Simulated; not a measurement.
# GeS, one cell by several methods

```yaml
crystal:
  lattice:
    - [0.00000, 2.71803, 2.71803]
    - [2.71803, 0.00000, 2.71803]
    - [2.71803, 2.71803, 0.00000]
  atoms:
    - { symbol: Ge, position: [0.00000, 0.00000, 0.00000] }
    - { symbol: S, position: [0.50000, 0.50000, 0.50000] }
```

Atom numbers follow the list: Ge1, S2.

The cell was built from the rocksalt type and relaxed in the same program, and has space group Fm-3m; it needn't be a known or the stable phase.

Levels of theory: DFT, PBEsol, PAW with the program's default frozen-core files, scalar-relativistic; DFT, PBEsol, all-electron LAPW, scalar-relativistic.

For PAW: a Γ-centred 14×14×14 k mesh, Fermi–Dirac smearing of 0.05 eV, cutoff 420 eV, no spin polarisation; the PAW files were made with PBE, and the program remakes their frozen cores for this functional. LAPW targets a basis error of 1 meV/atom. The runs share mesh, smearing and spin set-up. Plane-wave (PAW) pressures include the program's estimate of the Pulay term.

Stress and pressure are positive in compression.

Levels count from the top of the valence band.

```csv
quantity,PAW,LAPW
pressure (GPa),-3.54,-3.51
band gap (eV),0.200,0.200
highest filled level at K (eV),-3.196,-3.197
lowest empty level at K (eV),3.362,3.363
highest filled level at W (eV),-1.259,-1.259
lowest empty level at W (eV),1.312,1.311
highest filled level at U (eV),-3.196,-3.197
lowest empty level at U (eV),3.362,3.363
```

PAW's pressure differs from the LAPW value by -0.03 GPa.

Cost: of two timed runs behind this (inputs of 2 atoms), the shorter took 5.8 s of wall time and the longer 15 s, on one thread (processor not recorded). The program was a development build.
